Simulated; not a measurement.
# Two states of CrSe

```yaml
crystal:
  lattice:
    - [1.82659, 3.16374, 0.00000]
    - [-1.82659, 3.16374, 0.00000]
    - [0.00000, 0.00000, 5.24765]
  atoms:
    - { symbol: Se, position: [0.33330, 0.33340, 0.25000] }
    - { symbol: Se, position: [0.66660, 0.66670, 0.75000] }
    - { symbol: Cr, position: [0.00000, 0.00000, 0.00000] }
    - { symbol: Cr, position: [0.00000, 0.00000, 0.50000] }
```

The numbers come from plane-wave PAW DFT: r2SCAN, 500 eV, 7×7×4 Γ-centred k points, fermi-dirac occupations (width 0.1 eV). Nothing was relaxed.

State A: Cr3 along (-0.70, 0.41, 0.59), Cr4 along (-0.70, 0.41, 0.59) (spinors with spin-orbit coupling). State B: Cr3 along (0.00, 0.00, 1.00), Cr4 along (0.00, 0.00, -1.00) (spinors with spin-orbit coupling).

**Question.** Which state is lower, and how do they differ?

**Answer.** State A is lower by 4.4 meV an atom at zero smearing; in free energy at this smearing B lies -3.6 meV an atom from A. So small a gap isn't resolved on this mesh where a state is a metal.

```
state  free energy (meV/atom)  largest moment in a small sphere (μB)  net moment (μB/cell)  gap on mesh (eV)  pressure (GPa)  largest force (eV/Å)
    A                     3.6                                   2.85                  6.47             metal            22.8                  0.00
    B                     0.0                                   2.77                  0.00             metal            21.3                  0.00
```

Origin: a known structure type with other elements, at an estimated volume, so it need not be a known compound. Caveats: the k mesh is coarse if the cell is a metal; atoms or cell far from equilibrium.

Timing: of two timed runs behind this (inputs of 4 atoms), the shorter needed 3.3 min of wall time and the longer 8.3 min, on 2 threads (processor not recorded). The program was a development build.
